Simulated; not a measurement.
## ThS₂ (fluorite structure), explained

Method: r²SCAN, scalar-relativistic; no spin polarisation; PAW, 500 eV, Γ-centred 6×6×6 mesh, 0.05 eV Gaussian smearing. The datasets are the program's generated set soft_2.

The start was a prototype's sites filled with these elements. The Crystallography Open Database lists the compound in space group Pnma, so this is a trial structure.

The relaxed structure (symmetry read at 0.01 Å). The structure is cubic, space group Fm-3m (No. 225). The conventional cell has a = 6.677 Å, b = 6.677 Å, c = 6.677 Å, α = 90.00°, β = 90.00°, γ = 90.00°. Around Th (site symmetry m-3m) lie 8 S at 2.89 Å. S (site symmetry -43m) is surrounded by 4 Th at 2.89 Å. (Neighbours are counted to 15 % beyond the shortest distance.)

Problem. Should it be a metal or an insulator?

Solution. Formal charges Th⁴⁺, S²⁻ balance and leave closed shells on every ion, so a band insulator is expected, and the gap is 2.93 eV.

Problem. What kind of gap is it?

Solution. It is indirect: 2.93 eV, against 3.01 eV for the smallest direct gap. Within 0.6 eV of the edges the projected states are 82 % S 3p at the top of the valence band and 56 % Th 5f at the bottom of the conduction band. Crossing the gap moves an electron from the anion's filled p shell to the metal's empty orbitals, as in ionic insulators.

Problem. What fixes the bond lengths?

Solution. Shannon's ionic radii give a check on the bond lengths: Th⁴⁺ with 8 neighbours 1.05 Å + S²⁻ 1.84 Å (six-fold value) = 2.89 Å against a computed mean of 2.89 Å. Sums and bonds agree within 3 %, so ion sizes set the bond lengths.

Problem. How ionic is it?

Solution. Bader charges against formal ones: Th +2.42 (+4), S −1.21 (−2). The cations give up 60 % of the formal charge; Bader charges stay under formal ones because the anions' density reaches into the cations' basins, the more so the higher the formal charge and the softer the anion.

Problem. How stiff is it, in energy terms?

Solution. B0·V0 = 93.9 GPa × 24.84 Å³ = 14.56 eV/atom sets the scale: near the minimum ΔE ≈ ½ B0 V0 x², with x = V/V0 − 1, and a pressure of 0.9 GPa squeezes the volume by about 1 %. At the ends of the curve: x = −4.1 % predicts 12.4 meV/atom and the run gives 13.3; x = +6.9 % predicts 34.3 meV/atom and the run gives 30.7. The lopsidedness is anharmonic: atoms resist being pushed together more than being pulled apart.

Problem. Which Debye temperature follows from the elastic moduli?

Solution. K = 94 GPa and G = 33 GPa (Hill). With a density of 6.609 g/cm³ (mean mass 98.7 u, 24.80 Å³/atom), K = 94.4 and G = 32.8 GPa from the unrounded constants, v_l = √((K + 4G/3)/ρ) = 4570 m/s and v_t = √(G/ρ) = 2230 m/s. The mean [(1/v_l³ + 2/v_t³)/3]^(−1/3) is 2500 m/s, and θ_D = (ħ/k_B)(6π²/V)^(1/3) v_m ≈ 260 K, with V the volume an atom.

All results together:

| Quantity | Value |
| --- | --- |
| Volume | 24.80 Å³/atom |
| Band gap | 2.93 eV |
| Smallest direct gap | 3.01 eV |
| Bader charges | Th 2.42; S -1.21 e |
| f electrons (orthogonalised atomic orbitals) | Th 0.69 |
| Formation energy from the elements (0 K, uncorrected) | -2.31 eV/atom |
| Bulk modulus (Birch–Murnaghan) | 94 GPa |
| Pressure derivative B0′ | 3.9 |
| Shear modulus (Hill) | 33 GPa |
| Young's modulus | 88 GPa |
| Poisson's ratio | 0.34 |
| Elastically stable | yes |

Semilocal functionals underestimate band gaps, commonly by a third or more. No spin–orbit coupling, a notable omission for heavy elements.

Wall times with 3 atoms in the input, where recorded: r2SCAN single point (6 runs), 6.8 to 24 s each; r2SCAN elastic-constant run, 78 s. They ran on 4 threads (processor not recorded). Each time covers all that its run computed. The program was a development build.
